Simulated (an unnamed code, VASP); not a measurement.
# Ga27N28 (start site: N_i (4-fold void)): VASP beside the unnamed code

Wanted: the spread between two codes on one cell, functional and k mesh. The structure shown is the start of the unnamed-code relaxation below; VASP solves that cell, so the two are compared at the walk's first step.

Main program and level: unnamed code; plane waves, with VASP 6.6.1 beside it; r2SCAN.

## Step 1: Starting point

The cell holds 55 atoms: 27 Ga and 28 N. Its edges and angles: a = 9.542 Å, b = 9.542 Å, c = 9.542 Å, α = 60.0°, β = 60.0°, γ = 60.0°. It derives from GaN (GaN (F-43m)). Nearest the centre at fractional (0.167, 0.833, 0.833): N55 at 0.05 Å, N45 at 1.90 Å, N30 at 1.92 Å, N34 at 1.96 Å, N36 at 1.99 Å, Ga1 at 2.20 Å, Ga3 at 2.22 Å, Ga16 at 2.22 Å. The cell carries charge +1.

As a file:

```xyz
55
Lattice="0.0000 6.7473 6.7473 6.7473 0.0000 6.7473 6.7473 6.7473 0.0000" Properties=species:S:1:pos:R:3 pbc="T T T"
Ga   13.4476    6.7343    6.7583
Ga    8.9813    2.2760    6.7083
Ga   11.2723   11.2773   13.4666
Ga    2.2750    0.0260    2.2830
Ga    4.5430    8.9913    9.0173
Ga    6.7360    4.4900    2.2970
Ga    4.5370    6.7483   11.2143
Ga    6.7860    8.9983   11.2763
Ga    9.0350   11.2753   11.2353
Ga    6.7183    2.2770    8.9673
Ga    8.9733    4.5430    9.0003
Ga    4.5000    6.7800    2.2870
Ga    8.9733    9.0163    4.5380
Ga    4.5290    4.5170    4.5330
Ga    6.7700    6.7040    4.5080
Ga   11.2513    8.9703    6.7890
Ga    6.7420    4.5190    6.7920
Ga    8.9730    6.7810    6.7760
Ga    0.0220    4.5190    4.5380
Ga    8.9553    6.7260   11.2273
Ga    4.5320    8.9800    4.4650
Ga    2.2770    4.4690    6.7180
Ga    4.5080    6.7070    6.7200
Ga    6.7110    9.0090    6.7790
Ga   11.2363   11.2003    8.9770
Ga    6.7040    6.7690    8.9830
Ga    9.0230    9.0240    8.9640
N     1.0840    1.1520    1.1330
N     3.3950    3.4010    1.0880
N     5.6090    5.6130    1.0770
N     3.3700    1.0960    3.4140
N     5.6510    3.4110    3.3910
N     7.9010    5.6610    3.3600
N     5.6300    1.1010    5.5790
N     7.8500    3.3290    5.6180
N    10.1050    5.6150    5.5760
N     1.0770    3.3590    3.3720
N     3.4190    5.6430    3.3760
N     5.5990    7.8300    3.3880
N     3.3850    3.3250    5.6190
N     5.6310    5.5770    5.6420
N     7.8950    7.8270    5.6210
N     5.6170    3.3800    7.8220
N     7.9040    5.6610    7.8690
N    10.1620    7.8540    7.8500
N     1.1440    5.5810    5.6420
N     3.3540    7.8300    5.6410
N     5.5930   10.1030    5.5870
N     3.3680    5.5960    7.9140
N     5.5780    7.8900    7.8600
N     7.8620   10.1690    7.8640
N     5.5970    5.6620   10.1040
N     7.8650    7.8630   10.1700
N    10.1680   10.1050   10.1190
N    11.2840    6.7790    6.7420
```

## Step 2: unnamed code: relaxation, r2SCAN

The unnamed code runs on its PAW soft_1 files.

The two programs are compared at the cell with which this relaxation starts, whose forces are those of its first step.

The input, input.yaml:

```yaml
crystal:
  lattice:
    - [0.0, 2.24909695, 2.24909695]
    - [2.24909695, 0.0, 2.24909695]
    - [2.24909695, 2.24909695, 0.0]
  atoms:
    - { symbol: Ga, position: [0.0, 0.0, 0.0] }
    - { symbol: "N", position: [0.25, 0.25, 0.25] }
  supercell: [3, 3, 3]
  defects:
    - { interstitial: { symbol: "N", position: [0.166667, 0.833333, 0.833333] } }
total_charge: 1
basis:
  ecutwfc: 500
  xc_grid: 2
hamiltonian:
  xc: r2scan
  pseudopotentials: { kind: paw, paw: { folder: soft_1 } }
kpoints:
  mp_grid: { grid: [2, 2, 2], shift: [0.5, 0.5, 0.5] }
magnetization:
  spin_polarized: true
  initial_magnetization: 2
  spin_locking: { lock_magnetization: hard }
scf:
  occupations: { method: fixed }
  max_iter: 60
output:
  forces: true
  charged_corrections:
    epsilon: 6.0
    static_epsilon: 10.56
    defect_position: [0.166667, 0.833333, 0.833333]
relax:
  f_tol: 0.02
  max_steps: 60
  random_displacement: { amplitude: 0.05, seed: 8183 }
checkpoint:
  write: "../qp1_M2.relax.run"
  compress: false
  write_wavefunctions: true
  write_every: 100000
```

Started as:

```bash
$ dft run input.yaml --threads 32 --pin off --max-ram 84787MiB --backend cuda --events-out ev --progress --plain --runs-dir out --max-vram 78GiB
```

Numbers of over 12 decimals in the logs are rounded to 6 here.

What it wrote:

```text
Warning: This run holds its total moment fixed (magnetization.spin_locking.lock_magnetization: hard) and mixes its density by anderson or broyden (scf.mixing.algorithm, typed or taken by auto). Slabs with a fixed moment have converged under broyden above another state at the same moment, at the default mixing steps and at smaller ones, and under scf.lower_state_search: standard, light or off a state that such a mixer
Engine: dft, aarch64-unknown-linux-gnu
Pseudopotentials: kind: paw
Pseudopotential: Ga, paw, valence charge 13, recommended cutoff 500 eV (meta_gga), soft_1/Ga.paw
Pseudopotential: N, paw, valence charge 5, recommended cutoff 500 eV (meta_gga), soft_1/N.paw
Functional definition: r2SCAN
  parameter k0 = 0.174
  parameter k1 = 0.065
  parameter a1 = 4.9479
  exchange = r2scan_x(k0 = k0, k1 = k1, a1 = a1)
  correlation = r2scan_c
[...]
Crystal: 55 atoms, lattice volume = 614.353 Å³
Basis set: ecut = 500 eV, 15593 PW (Γ), exchange–correlation on 144×144×144 points (8 copies of the dense FFT grid, shifted against one another)
Bands: 301, of which v1, the nominal top of the filled ones, is band 245 counted from 1 (244 counted from 0)
Symmetry: 1 space group operations
k-points: 4 of 8 (time reversal used)
Non-local potential: Ga, projectors of the file, l = 0: 2, l = 1: 2, l = 2: 3, l = 3: 1
Non-local potential: N, projectors of the file, l = 0: 2, l = 1: 2, l = 2: 1
PAW form: soft (Blöchl's): semilocal exchange-correlation on the pseudo side does not see the compensation charge
PAW frozen core: Ga, regenerated for the run's functional (the file was generated under x = pbe(κ = 0.804, μ = 0.219515), c = pbe(β = 0.066725))
PAW frozen core: N, regenerated for the run's functional (the file was generated under x = pbe(κ = 0.804, μ = 0.219515), c = pbe(β = 0.066725))
PAW one-centre angular grid: Ga, 590 points (default); XC on 160 Gauss nodes
PAW one-centre angular grid: N, 302 points (default); XC on 160 Gauss nodes
Initial density: superposition of atomic densities (chi_scale 0.1, normalization cell, long waves kept (reshape's long-wave potential 0.23 eV rms))
Starting moments: Σ|m| = 2 μB on 55 of 55 sites
Initial wavefunctions: pseudopotential atomic-orbital guess
[...]
Functional: x = r2scan, c = r2scan; τ floored in thin density (d = 2e-4 eV/Å³)
SCF iter   1: F=—  HF=-113162.272687 eV  |Δ(HF+E_count)|=         —  Δρ=6.70e-2 (↑5.95e-2 ↓6.70e-2)  dr2=8.34e1  dr2_τ=2.03e0  dr2_m=5.77e-1  M=2.000 μB ∫|m|=2.020 μB  Hψ=6341
preconditioner: auto → Resta (q_TF=auto, 2.627 Å⁻¹)  ε∞=4.4  [insulator: Δε(μ)=0.195 eV  Ē_g=17.976 eV  n_scr=168 (ndim 8)  ℏωp=33.2 eV  f_vac=0.000  ε∞_Penn≈4.4]
spin=Collinear: Resta preconditioning applied to the charge; magnetization (m = ρ↑ − ρ↓) channel mixes plain (no charge-response kernel on spin).
SCF iter   2: F=—  HF=-113148.689985 eV  |Δ(HF+E_count)|=    1.36e1  Δρ=4.00e-2 (↑4.00e-2 ↓3.83e-2)  dr2=2.62e1  dr2_τ=1.75e-1  dr2_m=1.16e-1  M=2.000 μB ∫|m|=2.239 μB  Hψ=4630  κ⁻¹=1.0e0(r=1)
[...]
SCF iter  12: F=-113145.994193 eV  HF=-113145.994185 eV  |Δ(HF+E_count)|=   7.47e-5  Δρ=2.33e-5 (↑2.33e-5 ↓2.22e-5)  dr2=5.09e-6  dr2_τ=4.85e-8  dr2_m=4.16e-8  M=2.000 μB ∫|m|=2.201 μB  Hψ=6364
SCF 1 converged in 12 iterations: F = -113145.994193 eV  dr2 = 5.09e-6
  greatest PAW one-centre occupation: 0.995 electrons in one spin orbital (limit 2), on the Ga atom at site 0 (counted from 0), in its partial waves of l = 2
relax step   1: F+E_penalty+E_count = -113145.99419333 eV  Δ(F+E_penalty+E_count) = +0.000e0 eV  max|allowed force component| = 3.029e0 eV/Å  Δτ_max = 0.0000 Å  (12 SCF iters, dr2 threshold 1.00e-5 eV, accepted)
[... from here on, the SCF cycles and remarks between the steps are left out ...]
relax step   2: F+E_penalty+E_count = -113148.04813928 eV  Δ(F+E_penalty+E_count) = -2.054e0 eV  max|allowed force component| = 2.317e0 eV/Å  Δτ_max = 0.1063 Å  (8 SCF iters, dr2 threshold 1.00e-4 eV, accepted)
relax step   3: F+E_penalty+E_count = -113149.14533424 eV  Δ(F+E_penalty+E_count) = -1.097e0 eV  max|allowed force component| = 2.135e0 eV/Å  Δτ_max = 0.2000 Å  (8 SCF iters, dr2 threshold 1.00e-4 eV, accepted)
relax step   4: F+E_penalty+E_count = -113150.08609163 eV  Δ(F+E_penalty+E_count) = -9.408e-1 eV  max|allowed force component| = 2.231e0 eV/Å  Δτ_max = 0.1951 Å  (8 SCF iters, dr2 threshold 1.00e-4 eV, accepted)
relax step   5: F+E_penalty+E_count = -113150.71881155 eV  Δ(F+E_penalty+E_count) = -6.327e-1 eV  max|allowed force component| = 3.585e0 eV/Å  Δτ_max = 0.1952 Å  (8 SCF iters, dr2 threshold 1.00e-4 eV, accepted)
relax step   6: F+E_penalty+E_count = -113151.56609151 eV  Δ(F+E_penalty+E_count) = -8.473e-1 eV  max|allowed force component| = 3.776e0 eV/Å  Δτ_max = 0.2000 Å  (8 SCF iters, dr2 threshold 1.00e-4 eV, accepted)
relax step   7: F+E_penalty+E_count = -113152.25013536 eV  Δ(F+E_penalty+E_count) = -6.840e-1 eV  max|allowed force component| = 1.840e0 eV/Å  Δτ_max = 0.1944 Å  (8 SCF iters, dr2 threshold 1.00e-4 eV, accepted)
relax step   8: F+E_penalty+E_count = -113152.64312237 eV  Δ(F+E_penalty+E_count) = -3.930e-1 eV  max|allowed force component| = 1.220e0 eV/Å  Δτ_max = 0.2000 Å  (8 SCF iters, dr2 threshold 1.00e-4 eV, accepted)
relax step   9: F+E_penalty+E_count = -113152.98215047 eV  Δ(F+E_penalty+E_count) = -3.390e-1 eV  max|allowed force component| = 1.184e0 eV/Å  Δτ_max = 0.2000 Å  (8 SCF iters, dr2 threshold 1.00e-4 eV, accepted)
relax step  10: F+E_penalty+E_count = -113153.22278005 eV  Δ(F+E_penalty+E_count) = -2.406e-1 eV  max|allowed force component| = 6.977e-1 eV/Å  Δτ_max = 0.2000 Å  (8 SCF iters, dr2 threshold 1.00e-4 eV, accepted)
relax step  11: F+E_penalty+E_count = -113153.25647656 eV  Δ(F+E_penalty+E_count) = -3.370e-2 eV  max|allowed force component| = 2.808e-2 eV/Å  Δτ_max = 0.0886 Å  (7 SCF iters, dr2 threshold 1.00e-4 eV, accepted)
relax step  12: F+E_penalty+E_count = -113153.25648064 eV  Δ(F+E_penalty+E_count) = -4.077e-6 eV  max|allowed force component| = 2.772e-2 eV/Å  Δτ_max = 0.0000 Å  (6 SCF iters, accepted)
relax step  13: F+E_penalty+E_count = -113153.25671436 eV  Δ(F+E_penalty+E_count) = -2.337e-4 eV  max|allowed force component| = 3.497e-3 eV/Å  Δτ_max = 0.0059 Å  (7 SCF iters, accepted)
[...]
SCF iter   2: F=-113153.256714 eV  HF=-113153.256714 eV  |Δ(HF+E_count)|=   2.94e-8  Δρ=1.22e-6 (↑1.09e-6 ↓1.22e-6)  dr2=2.80e-8  dr2_τ=2.34e-10  dr2_m=1.91e-10  M=2.000 μB ∫|m|=2.149 μB  Hψ=6275
SCF 14 converged in 2 iterations: F = -113153.256714 eV  dr2 = 2.80e-8
[...]
NSCF: frozen V_eff on 4 k-points
the band table was solved once a step of the walk had ended and its energy, with any forces and stress, was formed, with the checks that follow a solve (7809 applications of the Hamiltonian). They found nothing against the state; the energy, forces and stress were not computed again (output.eigenvalues in the input reference)
SCF converged after 2 iterations
Stability not checked: this state was not tested for a lower state beside it, because the mixer in use, unlike msr1, does not test its closes by its own steps (another_mixer; see scf.mixing.algorithm and scf.lower_state_search)
Magnetization: 2.0000 μB (246.0000 up, 244.0000 down)
Absolute magnetization: 2.1505 μB (∫|ρ↑−ρ↓|, with the PAW one-centre terms)
Spin contamination: 0.0114 ħ² per cell (⟨S²⟩ above its minimum at these occupations)
Per-site moments (μB) at R_I (Å): [(0.014037, 0.783705), (0.029623, 0.783806), (-0.000108574, 0.800006), (0.000379953, 0.800653), (-0.000110221, 0.800006), (0.028547, 0.783705), (0.00217887, 0.790046), (0.029659, 0.783780), (-0.000271388, 0.
Free energy (F): -113153.256714 eV
Harris-Foulkes:  -113153.256714 eV  (|F-HF|=2.51e-8)
Internal energy: -113153.256714 eV  (E = F + TS)
E sigma→0 (E₀):  -113153.256714 eV
Fermi energy:    10.040348 (↑ 10.040348, ↓ 9.475340) eV
--- Per-component energies (eV) ---
  E_band       = -358.694091
  E_kinetic    = 6626.063608
  E_local      = -38256.778251  (includes V_loc(G=0)·N_el)
  E_nonlocal   = -1395.900047
  E_hartree    = 24269.754896
  E_xc         = -3181.366740
  E_vxc        = -3856.057556  (∫ρ·V_xc dr)
  E_paw        = -57947.176927  (= ΣΔE_a)
  E_vpaw       = -12226.203973  (= ΣTr[D̂ρ^β])
  E_aug_tail   = 0.000538  (compensation charges beyond the density's cutoff)
  E_vtau       = 210.671503  (kinetic-family band-sum trace: ∫τ·v_τ [+ j·A + Jᵃ·Aᵃ] dr)
  E_ewald      = -43249.393213
  E_core_change = -18.460579  (= ΣΔE_core)
  E_smearing   = -0.000000  (= −TS)
  E_closure    = -0.000000  (closes the sum)
  E_deformation_potential = 18.265314  (in the stress; not in F)
  Σ components = -113153.256714   (vs F -113153.256714, Δ=0.00e0)
--- Forces (eV/Å), atoms counted from 1 ---
  atom   1  Ga    -0.00199670     0.00257545    -0.00285500
  atom   2  N      0.00042896    -0.00012747     0.00094314
  atom   3  Ga     0.00041491    -0.00061674    -0.00031682
  atom   4  N      0.00003628    -0.00007251     0.00002168
  atom   5  Ga    -0.00027664    -0.00028824    -0.00014392
  atom   6  N      0.00004543     0.00015121     0.00061439
  [... 49 more lines of this table ...]
  max |Σ_I F_I| component: 1.32e-3 eV/Å
--- Charged-cell corrections in eV (Makov–Payne, q = +1.000 e, ε = 10.560) ---
  F (periodic)     = -113153.256714  (uncorrected; the corrections below are reported, never added to it)
  E_corr1          = +0.231646  (monopole, q²α_M/2εL)
  F Makov-Payne    = -113153.025068  (F + E_corr1; no measured alignment; for a localised charge, not one spread in a band: unchecked)
  no potential alignment in this run, which stands beside a crystal: run the host's input off dft write-host-input, and read the two finished runs by dft place-levels (neither reads a slab, a wire or a sheet, whose cell leaves a vacuum)
--- Band table (eV; the first three rows and the last of 8) ---
  k-point 0 ↑: bands = ["-12.4983", "-7.1655", "-6.7366", "-6.5945", "-6.5718", "-6.4839", "-6.4822", "-6.4472", "-6.3922", "-6.3726", "-6.3453", "-6.3048", "-6.2527", "-6.2320", "-6.2233", "-6.2098",
  k-point 1 ↑: bands = ["-12.4982", "-7.0053", "-6.8428", "-6.7012", "-6.6598", "-6.5311", "-6.4405", "-6.4290", "-6.3845", "-6.3285", "-6.2916", "-6.2908", "-6.2526", "-6.2383", "-6.2288", "-6.2174",
  k-point 2 ↑: bands = ["-12.4982", "-6.9927", "-6.8518", "-6.7069", "-6.6467", "-6.5644", "-6.4398", "-6.4052", "-6.3704", "-6.3237", "-6.3110", "-6.2849", "-6.2620", "-6.2475", "-6.2249", "-6.2125",
  k-point 3 ↓: bands = ["-11.4553", "-6.9752", "-6.8282", "-6.6837", "-6.6242", "-6.5426", "-6.4229", "-6.3814", "-6.3502", "-6.2988", "-6.2918", "-6.2662", "-6.2480", "-6.2375", "-6.2094", "-6.2081",
--- Relaxed structure (13 steps of the walk, 13 accepted, 0 SCFs on fresh bases) ---
  F+E_penalty+E_count = -113153.25671436 eV   max|allowed force component| = 3.497e-3 eV/Å
  atoms:
    - { symbol: Ga, position: [-0.00387744, 0.038229, -0.020043] }
    - { symbol: N, position: [0.086576, 0.090020, 0.079607] }
    - { symbol: Ga, position: [0.000447283, 0.00218013, 0.329067] }
    - { symbol: N, position: [0.084979, 0.082316, 0.413511] }
    - { symbol: Ga, position: [0.000440709, 0.00218246, 0.662619] }
    - { symbol: N, position: [0.086562, 0.090049, 0.738090] }
  [... 49 more lines of this table ...]
```

Elapsed: 21 s, on 1 × NVIDIA GB200 (shared by up to 2 runs) with 32 threads of Arm Neoverse V2, shared host; peak memory 3.6 GiB.

Reading the cycles: dr2 is the Hartree energy of the density residual (eV), the measure of convergence; HF is the Harris–Foulkes estimate of the energy, which meets the free energy F at convergence.

[end of part 1 of 2]

[Lines on the potential files, build, host, timing and source positions are cut from VASP's logs without a mark.]

[Logs are printed without paths, hosts, clocks, repeated set-up lines and the standing remarks that a program may print on its own settings, such as how far it seeks lower states.]

[Hosts, paths, dates, database ids (printed as entryN), source tags and the programs' standing remarks are cut or masked in the printed files.]

[VASP runs that did not converge can be left out without a line of their own.]
